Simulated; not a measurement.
**ZnWO4, relaxed**

Aim: in ZnWO4, a strained cell with displaced atoms, relax the atoms in a fixed cell, then read levels, charges and fields where it ends.

Program: an electronic-structure code. Level of theory: DFT, PBE, with U_eff = 1.55 eV on W d, collinear spin, plane waves, PAW. These are calculated values, not measurements.

### 1 The structure

Cell: a = 4.716 Å, b = 5.733 Å, c = 4.875 Å, α = 85.79°, β = 88.57°, γ = 88.66°. Nearest neighbours (Å) of the first eight atoms: Zn1: 6 O at 2.10 to 2.35; Zn2: 6 O at 2.12 to 2.34; W3: 5 O at 1.61 to 2.09; W4: 5 O at 1.62 to 2.14; O5: 1 W at 1.72, 2 Zn at 2.12 to 2.35; O6: 1 W at 1.65, 2 Zn at 2.22 to 2.34; O7: 1 W at 1.78, 2 Zn at 2.13 to 2.30; O8: 1 W at 1.62, 2 Zn at 2.19 to 2.34.

Coordinates:

```
CELL_PARAMETERS angstrom
4.71460 0.05376 0.08377
0.06553 5.72868 0.20930
0.03331 0.17964 4.87167
ATOMIC_POSITIONS crystal
Zn 0.50727 0.68432 0.24806
Zn 0.49103 0.31719 0.74808
W 0.99774 0.17584 0.25545
W 0.00040 0.82114 0.75756
O 0.24178 0.35294 0.38987
O 0.75914 0.35549 0.10890
O 0.75443 0.63972 0.60794
O 0.24261 0.64580 0.89276
O 0.19803 0.89440 0.47694
O 0.80350 0.89224 0.02025
O 0.80646 0.11228 0.52883
O 0.19496 0.10573 0.98438
```

It starts from an earlier solution of the starting cell (checkpoint.read).

### 2 Relaxing

The input, input.yaml:

```yaml
crystal:
  lattice:
    - [4.71460449, 0.05375991, 0.08377467]
    - [0.06552765, 5.72867617, 0.20930454]
    - [0.03330608, 0.17964252, 4.87167282]
  atoms:
    - { symbol: Zn, position: [0.50726569, 0.6843207, 0.24805637] }
    - { symbol: Zn, position: [0.49103079, 0.31718714, 0.74808455] }
    - { symbol: W, position: [0.99773897, 0.17583793, 0.25545218], spin: 1.0 }
    - { symbol: W, position: [0.00039503, 0.82114188, 0.75755655], spin: 1.0 }
    - { symbol: O, position: [0.24177992, 0.3529387, 0.3898717] }
    - { symbol: O, position: [0.75913582, 0.3554938, 0.10890169] }
    - { symbol: O, position: [0.75443097, 0.63972495, 0.60793538] }
    - { symbol: O, position: [0.24261324, 0.64580354, 0.89275985] }
    - { symbol: O, position: [0.1980315, 0.89439726, 0.47693778] }
    - { symbol: O, position: [0.80350423, 0.89223994, 0.02025384] }
    - { symbol: O, position: [0.80645556, 0.11228174, 0.52882909] }
    - { symbol: O, position: [0.19495771, 0.1057272, 0.98438057] }
kpoints:
  mp_grid: { grid: [4, 3, 4], shift: [0.5, 0.5, 0.5] }
magnetization:
  spin_polarized: true
scf:
  occupations: { method: cold, width: 0.2537 }
  lower_state_search: "off"
hamiltonian:
  pseudopotentials: { kind: paw }
  xc: pbe
  hubbard:
    projectors: all-electron-ortho-atomic
    sites: [{ species: W, l: d, u_eff: 1.55 }]
basis:
  ecutwfc: 420
  fft_grid_basis: typed
relax:
  max_steps: 60
  f_tol: 0.03
output:
  forces: true
  stress: true
  eigenvalues: true
  bader: false
  populations: true
  elf: true
  write_potential: true
  volumetric_format: npy
  dos:
    e_range: [-12, 8]
    de: 0.05
    projected: { site_lists: { O: [O], W: [W], Zn: [Zn] } }
  write_density: true
checkpoint:
  read: saved_state
```

Launch:

```sh
$ dft run input.yaml --threads 2 --pin off --max-ram 4096MiB --backend cpu --events-out ev --progress --plain --runs-dir out
```

The log of the run (excerpt; [...] marks lines left out):

```text
Warning: output.stress: scf.convergence.dr2_threshold = 1e-7 eV (the SCF's general default) is looser than the 1.2e-9 eV advised for a printed stress (1e-10 eV for each atom of the cell: 12). What an SCF threshold leaves in a stress goes as its square root, and in the free energy as the [...]
Warning: checkpoint.read: basis.xc_grid differs: saved 1, current 2 (points along each axis for each point of the dense box; where the key is left out runs that use forces, runs that use the stress, dielectric runs by a finite field, finite-displacement phonons, runs of [...]
Warning: RAYON_NUM_THREADS=2 ignored (pool sized by the plan → 2); use --threads N
Zn: projections on atomic orbitals take those of the free atom [Ar] 3d10 4s2, of charge +0.00 (hamiltonian.pseudopotentials.projection_atoms); the dataset's partial waves leave at most 6.8e-7 of an orbital's norm unspanned inside its sphere
W: projections on atomic orbitals take those of the free atom [Kr 4d10 4f14] 5s2 5p6 5d4 6s2, of charge +0.00 (hamiltonian.pseudopotentials.projection_atoms); the dataset's partial waves leave at most 6.5e-5 of an orbital's norm unspanned inside its sphere
O: projections on atomic orbitals take those of the free atom [He] 2s2 2p4, of charge +0.00 (hamiltonian.pseudopotentials.projection_atoms); the dataset's partial waves leave at most 1.9e-8 of an orbital's norm unspanned inside its sphere
[...]
Pseudopotentials: kind: paw
Pseudopotential: Zn, paw, valence charge 12, recommended cutoff 420 eV (normal), Zn.paw
Pseudopotential: W, paw, valence charge 14, recommended cutoff 420 eV (normal), W.paw
Pseudopotential: O, paw, valence charge 6, recommended cutoff 420 eV (normal), O.paw
Functional definition: PBE
[...]
Crystal: 12 atoms, lattice volume = 131.367 Å³
Basis set: ecut = 420 eV, 2573 PW (Γ), exchange–correlation on 64×80×72 points (8 copies of the dense FFT grid, shifted against one another)
Bands: 63, of which v1, the nominal top of the filled ones, is band 50 counted from 1 (49 counted from 0)
Symmetry: 1 space group operations
Space group: P1 (ITA 1), of the structure as read, at distance tolerance 5.1e-5 Å
Magnetic group: BNS 1.1 (UNI 1), of the structure as read, at distance tolerance 5.1e-5 Å
k-points: 24 of 48 (time reversal used)
[...]
Starting moments: Σ|m| = 2 μB on 2 of 12 sites; this step starts from the density that it was given
[...]
SCF iter   1: F=—  HF=-31938.215349 eV  |F-HF|=—  |Δ(HF+E_count)|=         —  Δρ=4.06e-3 (↑3.80e-3 ↓4.06e-3)  dr2=4.97e-3  dr2_m=1.09e-4  M=0.000 μB ∫|m|=0.003 μB  β_m=0.30  ethr=5.08e-6  ⟨swp⟩=2.2  Hψ=17662  notcnv=0
[...]
spin=Collinear: Resta preconditioning applied to the charge; magnetization (m = ρ↑ − ρ↓) channel mixes plain (no charge-response kernel on spin).
[...]
spin-set hold released at iteration 6 (site moments contracting): the magnetisation degrees of freedom join the quasi-Newton model from the next iteration; the mixer history was flushed
[...]
WARN: the starting moments were not kept: the SCF closed with an absolute magnetisation of 5.4e-6 μB, where they sum to 2 μB in size (2 sites). That is at most 0.1 of that sum. Measured as dr2_m measures the in/out step, that magnetisation stands 2.4e-12 eV from none, at or under the [...]
relax step   1: F+E_penalty+E_count = -31938.34155453 eV  Δ(F+E_penalty+E_count) = +0.000e0 eV  max|allowed force component| = 1.320e1 eV/Å  Δτ_max = 0.0000 Å  (10 SCF iters, accepted)
[...]
spin=Collinear: Resta preconditioning applied to the charge; magnetization (m = ρ↑ − ρ↓) channel mixes plain (no charge-response kernel on spin).
[...]
SCF iter   6: F=—  HF=-31946.120543 eV  |F-HF|=—  |Δ(HF+E_count)|=   1.88e-4  S|Δr|=    0.00e0  Δρ=2.00e-4 (↑2.00e-4 ↓1.98e-4)  dr2=1.96e-4  dr2_m=1.12e-6  M=0.000 μB ∫|m|=0.000 μB  β_m=0.71  ethr=9.23e-7  ⟨swp⟩=2.0  Hψ=4404  notcnv=0  defer=304
```

### 3 The log goes on

The log, continued:

```text
SCF iter   7: F=-31946.120594 eV  HF=-31946.120595 eV  |F-HF|=3.58e-7  |Δ(HF+E_count)|=   5.14e-5  S|Δr|=    0.00e0  Δρ=6.75e-5 (↑6.75e-5 ↓6.74e-5)  dr2=3.08e-5  dr2_m=6.72e-8  M=0.000 μB ∫|m|=0.000 μB  ethr=1.00e-7  ⟨swp⟩=18.0  Hψ=29334  notcnv=0
the starting moments were not kept: the SCF closed with an absolute magnetisation of 1.2e-4 μB, where they sum to 2 μB in size (2 sites). That is at most 0.1 of that sum. Measured as dr2_m measures the in/out step, that magnetisation stands 1.4e-9 eV from none, at or under the dr2_threshold of 1.0e-4 eV: it is no larger than a step whose dr2_m would equal this threshold.
SCF 2 converged in 7 iterations: F = -31946.120594 eV  dr2 = 3.08e-5
relax step   2: F+E_penalty+E_count = -31946.12059432 eV  Δ(F+E_penalty+E_count) = -7.779e0 eV  max|allowed force component| = 2.361e0 eV/Å  Δτ_max = 0.1966 Å  (7 SCF iters, dr2 threshold 1.00e-4 eV, accepted)
SCF iter   1: F=—  HF=-31946.553357 eV  |F-HF|=—  |Δ(HF+E_count)|=         —  Δρ=4.73e-3 (↑4.62e-3 ↓4.73e-3)  dr2=8.91e-2  dr2_m=1.81e-3  M=0.000 μB ∫|m|=0.013 μB  β_m=0.30  ethr=1.51e-3  ⟨swp⟩=3.0  Hψ=6454  notcnv=0  defer=326
preconditioner: auto → Resta (q_TF=auto, 2.607 Å⁻¹)  ε∞=6.9  [insulator: Δε(μ)=2.962 eV  Ē_g=12.186 eV  σ=0.254 eV  W_gap=1.00  n_scr=36 (ndim 8)  ℏωp=29.7 eV  f_vac=0.029  D(μ)=-0.00/eV (n_scr^D=0)  ε∞_Penn≈6.9]
spin=Collinear: Resta preconditioning applied to the charge; magnetization (m = ρ↑ − ρ↓) channel mixes plain (no charge-response kernel on spin).
SCF iter   2: F=—  HF=-31946.540522 eV  |F-HF|=—  |Δ(HF+E_count)|=   1.28e-2  S|Δr|=    0.00e0  Δρ=3.40e-3 (↑3.32e-3 ↓3.40e-3)  dr2=4.38e-2  dr2_m=9.44e-4  M=0.000 μB ∫|m|=0.010 μB  β_m=0.64  ethr=8.91e-5  ⟨swp⟩=1.0  Hψ=3504  notcnv=0  defer=326
SCF iter   3: F=—  HF=-31946.527939 eV  |F-HF|=—  |Δ(HF+E_count)|=   1.26e-2  S|Δr|=    0.00e0  Δρ=7.49e-4 (↑7.49e-4 ↓7.47e-4)  dr2=2.73e-3  dr2_m=9.38e-6  M=0.000 μB ∫|m|=0.002 μB  β_m=0.60  ethr=4.38e-5  ⟨swp⟩=2.0  Hψ=4414  notcnv=0  defer=326
SCF iter   4: F=—  HF=-31946.527521 eV  |F-HF|=—  |Δ(HF+E_count)|=   4.18e-4  S|Δr|=    0.00e0  Δρ=2.93e-4 (↑2.93e-4 ↓2.84e-4)  dr2=4.12e-4  dr2_m=5.36e-7  M=0.000 μB ∫|m|=0.001 μB  β_m=0.70  ethr=2.73e-6  ⟨swp⟩=2.0  Hψ=4473  notcnv=0  defer=326
SCF iter   5: F=—  HF=-31946.527528 eV  |F-HF|=—  |Δ(HF+E_count)|=   7.37e-6  S|Δr|=    0.00e0  Δρ=1.01e-4 (↑1.01e-4 ↓9.96e-5)  dr2=5.37e-5  dr2_m=4.44e-8  M=0.000 μB ∫|m|=0.000 μB  β_m=0.73  ethr=1.00e-7  ⟨swp⟩=17.8  Hψ=29882  notcnv=0
SCF iter   6: F=-31946.527520 eV  HF=-31946.527534 eV  |F-HF|=1.39e-5  |Δ(HF+E_count)|=   5.31e-6  S|Δr|=    0.00e0  Δρ=5.87e-5 (↑5.87e-5 ↓5.80e-5)  dr2=1.73e-5  dr2_m=2.15e-8  M=0.000 μB ∫|m|=0.000 μB  ethr=5.37e-8  ⟨swp⟩=13.1  Hψ=29392  notcnv=0
the starting moments were not kept: the SCF closed with an absolute magnetisation of 7.2e-5 μB, where they sum to 2 μB in size (2 sites). That is at most 0.1 of that sum. Measured as dr2_m measures the in/out step, that magnetisation stands 7.9e-10 eV from none, at or under the dr2_threshold of 1.0e-4 eV: it is no larger than a step whose dr2_m would equal this threshold.
SCF 3 converged in 6 iterations: F = -31946.527520 eV  dr2 = 1.73e-5
relax step   3: F+E_penalty+E_count = -31946.52751960 eV  Δ(F+E_penalty+E_count) = -4.069e-1 eV  max|allowed force component| = 9.931e-1 eV/Å  Δτ_max = 0.0591 Å  (6 SCF iters, dr2 threshold 1.00e-4 eV, accepted)
[... 12 lines left out ...]
relax step   4: F+E_penalty+E_count = -31946.65178443 eV  Δ(F+E_penalty+E_count) = -1.243e-1 eV  max|allowed force component| = 5.694e-1 eV/Å  Δτ_max = 0.0851 Å  (7 SCF iters, dr2 threshold 6.16e-5 eV, accepted)
[... 9 lines left out ...]
relax step   5: F+E_penalty+E_count = -31946.67362833 eV  Δ(F+E_penalty+E_count) = -2.184e-2 eV  max|allowed force component| = 1.306e-1 eV/Å  Δτ_max = 0.0451 Å  (5 SCF iters, dr2 threshold 5.74e-5 eV, accepted)
[... 10 lines left out ...]
relax step   6: F+E_penalty+E_count = -31946.67565002 eV  Δ(F+E_penalty+E_count) = -2.022e-3 eV  max|allowed force component| = 2.245e-2 eV/Å  Δτ_max = 0.0124 Å  (6 SCF iters, dr2 threshold 1.07e-6 eV, accepted)
iter 1 solved again at ethr=3.26e-10 eV; its pass at ethr=3.10e-3 eV (dr2=3.26e-7 eV) is discarded
SCF iter   1: F=—  HF=-31946.675650 eV  |F-HF|=—  |Δ(HF+E_count)|=         —  Δρ=7.08e-6 (↑7.08e-6 ↓6.96e-6)  dr2=3.26e-7  dr2_m=9.93e-11  M=0.000 μB ∫|m|=0.000 μB  β_m=0.30  ethr=3.26e-10  ⟨swp⟩=1.0  Hψ=7392  notcnv=0
preconditioner: auto → Resta (q_TF=auto, 2.607 Å⁻¹)  ε∞=7.0  [insulator: Δε(μ)=3.070 eV  Ē_g=12.123 eV  σ=0.254 eV  W_gap=1.00  n_scr=36 (ndim 8)  ℏωp=29.7 eV  f_vac=0.029  D(μ)=-0.00/eV (n_scr^D=0)  ε∞_Penn≈7.0]
spin=Collinear: Resta preconditioning applied to the charge; magnetization (m = ρ↑ − ρ↓) channel mixes plain (no charge-response kernel on spin).
SCF iter   2: F=—  HF=-31946.675650 eV  |F-HF|=—  |Δ(HF+E_count)|=   1.24e-8  S|Δr|=    0.00e0  Δρ=4.66e-6 (↑4.66e-6 ↓4.58e-6)  dr2=1.84e-7  dr2_m=6.21e-11  M=0.000 μB ∫|m|=0.000 μB  β_m=0.52  ethr=3.26e-10  ⟨swp⟩=2.0  Hψ=4215  notcnv=0
SCF iter   3: F=-31946.675650 eV  HF=-31946.675650 eV  |F-HF|=7.88e-9  |Δ(HF+E_count)|=   1.91e-8  S|Δr|=    0.00e0  Δρ=2.53e-6 (↑2.53e-6 ↓2.48e-6)  dr2=5.45e-8  dr2_m=1.32e-11  M=0.000 μB ∫|m|=0.000 μB  ethr=1.00e-10  ⟨swp⟩=6.0  Hψ=18713  notcnv=0
the starting moments were not kept: the SCF closed with an absolute magnetisation of 5.0e-6 μB, where they sum to 2 μB in size (2 sites). That is at most 0.1 of that sum. Measured as dr2_m measures the in/out step, that magnetisation stands 3.6e-12 eV from none, at or under the dr2_threshold of 1.0e-7 eV: it is no larger than a step whose dr2_m would equal this threshold.
SCF 7 converged in 3 iterations: F = -31946.675650 eV  dr2 = 5.45e-8
relax step   7: F+E_penalty+E_count = -31946.67565013 eV  Δ(F+E_penalty+E_count) = -1.121e-7 eV  max|allowed force component| = 2.253e-2 eV/Å  Δτ_max = 0.0000 Å  (3 SCF iters, accepted)
SCF converged after 3 iterations
Stability not checked: this state was not tested for a lower state beside it, because cold or Methfessel-Paxton smearing, or corrected tetrahedra, fill the levels in a way that the test cannot read (fill_not_monotonic; see scf.lower_state_search)
Magnetization: 0.0000 μB (50.0000 up, 50.0000 down)
Absolute magnetization: 0.0000 μB (∫|ρ↑−ρ↓|, with the PAW one-centre terms)
Spin contamination: 0.0000 ħ² per cell (⟨S²⟩ above its minimum at these occupations)
Per-site moments (μB) at R_I (Å): [(-1.7663261962323675e-9, 0.8270007813474858), (-4.907660616924295e-9, 0.8269283338022555), (2.529935373626375e-7, 0.7399075318462249), (-1.69052904591249e-7, 0.7399436575420886), (-8.141230379962898e-7, 0.7399075318462249), (-3.181076818518535e-7, 0.7447660318074288), (-2.363584702067643e-7, 0.7399436575420886), (5.772608011002154e-7, 0.7450419289390122), (3.024287182951148e-7, 0.7981318820152314), (2.3569526550835201e-7, 0.7733672898929437), (-6.474176363737845e-8, 0.7980406516940588), (1.441782227475219e-7, 0.7733844953444265)]
Free energy (F): -31946.675650 eV
Harris-Foulkes:  -31946.675650 eV  (|F-HF|=7.88e-9)
Internal energy: -31946.675650 eV  (E = F + TS)
E sigma→0 (E₀):  -31946.675650 eV
Fermi energy:    10.578896 eV
Step filling:    the computed levels leave a gap of 3.0696 eV = 12.1 smearing widths at the electron count; against every level under it full and every level over it empty, smearing changes F+E_penalty+E_count by +1.26e-19 meV and its σ→0 estimate by -5.60e-16 meV
--- Per-component energies (eV) ---
  E_band       = -361.754044
  E_kinetic    = 2558.238545
  E_local      = -7819.217698  (includes V_loc(G=0)·N_el)
  E_nonlocal   = 1623.764612
  E_hartree    = 2974.866092
  E_xc         = -1391.978863
  E_vxc        = -1326.145210  (∫ρ·V_xc dr)
  E_hubbard    = 3.605230  (on-site DFT+U / exact-exchange correction)
  E_vhub       = 1.487479  (the Hubbard potential's part of the band-sum identity)
  E_paw        = -22057.173507  (= ΣΔE_a)
  E_vpaw       = -1349.635000  (= ΣTr[D̂ρ^β])
  E_aug_tail   = 0.018826  (compensation charges beyond the density's cutoff)
  E_ewald      = -7838.798888
  E_smearing   = 0.000000  (= −TS)
  E_closure    = 0.000000  (closes the sum)
  Σ components = -31946.675650   (vs F -31946.675650, Δ=0.00e0)
--- Forces (eV/Å), atoms counted from 1 ---
  atom   1  Zn     0.00688270     0.01966592    -0.00482225
  atom   2  Zn    -0.00342588    -0.01477239     0.00199768
  atom   3  W     -0.00447585    -0.02252807    -0.00904747
  atom   4  W      0.02205953    -0.01798494     0.01452629
  atom   5  O      0.00297581     0.00227695     0.00506463
  atom   6  O     -0.00419462    -0.00006840     0.00219551
  atom   7  O     -0.00891611     0.00411243    -0.00617089
  atom   8  O      0.00026620     0.00401543    -0.00238557
  atom   9  O     -0.00139854     0.00545099    -0.00667845
  atom  10  O     -0.01025663    -0.00442959    -0.00432291
  atom  11  O     -0.01180328     0.01040643     0.00415464
  atom  12  O      0.01228729     0.01387606     0.00547909
  max |Σ_I F_I| component: 2.08e-5 eV/Å
--- Stress (GPa, compression-positive) ---
        5.023380      -0.442208      -2.394065
       -0.442208       5.657888      -5.013713
       -2.394066      -5.013713       7.968099
  P = ⅓ Tr σ = 6.2165 GPa (62.165 kbar)
--- Band table (eV; the first three rows and the last of 48) ---
  k-point 0 ↑: bands = ["-65.4672", "-65.4596", "-29.8535", "-29.8403", "-29.8003", "-29.7423", "-29.7216", "-29.6811", "-9.4281", "-8.3024", "-8.2248", "-8.0033", "-7.8095", "-7.7154", "-7.5600", "-7.4542", "2.7669", "3.0467", "3.1285", "3.2576", "3.5438", "3.6975", "3.8197", "4.0892", "4.2547", "4.3420", "4.4367", "4.7278", "4.8983", "4.9477", "5.0884", "5.1511", "5.3553", "5.5701", "5.7967", "5.9796", "6.2447", "6.5146", "6.6108", "6.9287", "7.0221", "7.2497", "7.4010", "7.7066", "7.8117", "8.0979", "8.2388", "8.3657", "8.5448", "8.6370", "12.3262", "12.4951", "12.9587", "13.0472", "13.4865", "13.7647", "14.8288", "15.6491", "16.4948", "17.1017", "17.7645", "18.2068", "19.1033"]
  k-point 1 ↑: bands = ["-65.4658", "-65.4608", "-29.8560", "-29.8494", "-29.7917", "-29.7551", "-29.7091", "-29.6794", "-9.0508", "-8.4171", "-8.2949", "-8.1844", "-7.8743", "-7.6540", "-7.5455", "-7.5285", "2.7845", "2.9655", "3.1871", "3.3403", "3.6996", "3.7187", "3.8675", "3.9644", "4.2291", "4.3362", "4.4582", "4.7414", "4.8339", "4.9625", "5.0981", "5.2587", "5.3213", "5.6435", "5.6798", "5.9869", "6.1433", "6.4017", "6.7243", "6.8617", "6.9568", "7.1821", "7.3260", "7.7407", "7.9319", "8.0696", "8.2609", "8.3741", "8.6621", "8.7624", "12.4083", "12.4777", "12.7960", "12.9750", "13.2629", "13.3427", "15.3494", "15.7893", "16.5119", "17.0331", "17.9533", "18.2370", "18.9283"]
  k-point 2 ↑: bands = ["-65.4658", "-65.4609", "-29.8567", "-29.8467", "-29.7914", "-29.7555", "-29.7089", "-29.6817", "-8.9904", "-8.4843", "-8.2694", "-8.1332", "-7.9173", "-7.7485", "-7.5896", "-7.4319", "2.7771", "2.8542", "3.1398", "3.4877", "3.6755", "3.8318", "3.9611", "4.0901", "4.2365", "4.5034", "4.5984", "4.6405", "4.7151", "4.9003", "5.0728", "5.1826", "5.3070", "5.4831", "5.7141", "6.0513", "6.1587", "6.3573", "6.5164", "6.7878", "7.0049", "7.2769", "7.5725", "7.6558", "7.7934", "7.9961", "8.2228", "8.4870", "8.5476", "8.8137", "12.2179", "12.5234", "12.8523", "13.0125", "13.0829", "13.3617", "15.5226", "16.0782", "16.3625", "17.2939", "17.5897", "18.3598", "19.1077"]
  k-point 23 ↓: bands = ["-65.4671", "-65.4596", "-29.8535", "-29.8402", "-29.8011", "-29.7430", "-29.7220", "-29.6811", "-9.1731", "-8.3776", "-8.1897", "-8.0572", "-7.9092", "-7.7750", "-7.5744", "-7.5033", "2.6898", "3.1317", "3.2631", "3.4818", "3.6300", "3.7271", "3.8897", "3.9939", "4.1992", "4.3471", "4.5466", "4.7584", "4.9272", "4.9837", "5.0281", "5.1817", "5.3086", "5.4026", "5.7384", "5.7862", "6.0822", "6.3781", "6.6832", "6.9049", "7.0561", "7.3705", "7.5036", "7.7137", "7.8266", "7.9322", "8.1822", "8.4635", "8.4876", "8.7273", "12.4352", "12.5191", "12.8783", "12.9803", "13.2186", "13.7296", "15.2560", "16.2195", "16.5949", "16.7338", "17.7019", "18.0971", "18.4137"]
Occupation matrices written to <dir>
--- Relaxed structure (7 steps of the walk, 7 accepted, 0 SCFs on fresh bases) ---
  F+E_penalty+E_count = -31946.67565013 eV   max|allowed force component| = 2.253e-2 eV/Å
  atoms:
    - { symbol: Zn, position: [0.49098194545098656, 0.6772427646618544, 0.2478201126599244] }
    - { symbol: Zn, position: [0.5083348902014404, 0.3222592338826714, 0.755424285914023] }
    - { symbol: W, position: [1.018435540989017, 0.18729061480916018, 0.2467850627019101] }
    - { symbol: W, position: [-0.018968972720231972, 0.8124582415762572, 0.7563265339999224] }
    - { symbol: O, position: [0.2547944998839497, 0.37808224094589177, 0.40024800136832267] }
    - { symbol: O, position: [0.7450425658731605, 0.37841511341304784, 0.09691055218742012] }
    - { symbol: O, position: [0.7450665944787177, 0.6212873244496266, 0.602922366221828] }
    - { symbol: O, position: [0.2544461385547147, 0.6211317165639159, 0.9061714206430608] }
    - { symbol: O, position: [0.21600519308660368, 0.8953138623450428, 0.4344770991549006] }
    - { symbol: O, position: [0.7803150554080118, 0.8954001366323194, 0.07274327351785721] }
    - { symbol: O, position: [0.7837557306460711, 0.1041883060810884, 0.5687057828553325] }
    - { symbol: O, position: [0.21913024814755855, 0.10402522463912285, 0.9304850587754976] }
--- Löwdin populations: 12 sites ---
  site symbol       q [e]    m [muB]
     0     Zn     10.4888    -0.0000
     1     Zn     10.4888     0.0000
     2      W     12.1360     0.0000
     3      W     12.1361    -0.0000
     4      O      6.7395    -0.0000
     5      O      6.7649    -0.0000
     6      O      6.7395    -0.0000
     7      O      6.7658     0.0000
     8      O      6.7934     0.0000
     9      O      6.7931     0.0000
    10      O      6.7926    -0.0000
    11      O      6.7930     0.0000
  spilling = 0.005687 (of n_electrons = 100.000000)
```

Wall time 2.1 min (2 threads of Intel Xeon Platinum 8488C (Sapphire Rapids), shared host); peak memory 0.73 GiB.

The steps of the relaxation:

```csv
step,energy from step 1 (eV/cell),largest force component (eV/Å)
1,0.0000,13.2024
2,-7.7790,2.3607
3,-8.1860,0.9931
4,-8.3102,0.5694
5,-8.3321,0.1306
6,-8.3341,0.0224
7,-8.3341,0.0225
```

Step 1 is the start. Step 7 solves the same geometry again.

The largest move, 0.28 Å, is shared by several atoms, O12 among them.

### 4 Total and projected density of states

Counts of states in windows (eV from the Fermi level; tetrahedra), total and projected:

```csv
from,to,total,O p,W d,Zn d
-6.0,-5.5,8.45,2.30,0.54,5.40
-5.5,-5.0,5.29,1.91,0.56,2.64
-5.0,-4.5,4.80,2.66,0.64,1.26
-4.5,-4.0,4.31,2.81,0.53,0.73
-4.0,-3.5,5.08,3.71,0.46,0.65
-3.5,-3.0,4.45,3.59,0.26,0.41
-3.0,-2.5,5.83,4.91,0.22,0.49
-2.5,-2.0,6.03,5.30,0.12,0.48
-2.0,-1.5,2.49,2.16,0.03,0.26
-1.5,-1.0,0.00,0.00,0.00,0.00
-1.0,-0.5,0.00,0.00,0.00,0.00
-0.5,0.0,0.00,0.00,0.00,0.00
0.0,0.5,0.00,0.00,0.00,0.00
0.5,1.0,0.00,0.00,0.00,0.00
1.0,1.5,0.04,0.01,0.03,0.00
1.5,2.0,2.51,0.59,1.62,0.01
2.0,2.5,4.34,1.33,2.67,0.02
2.5,3.0,4.14,1.44,2.41,0.02
3.0,3.5,0.94,0.35,0.54,0.00
3.5,4.0,0.00,0.00,0.00,0.00
```

On the mesh the valence top lies at -1.71 eV and the conduction bottom at 1.36 eV on this scale.

(Part 1 of 2 ends here.)
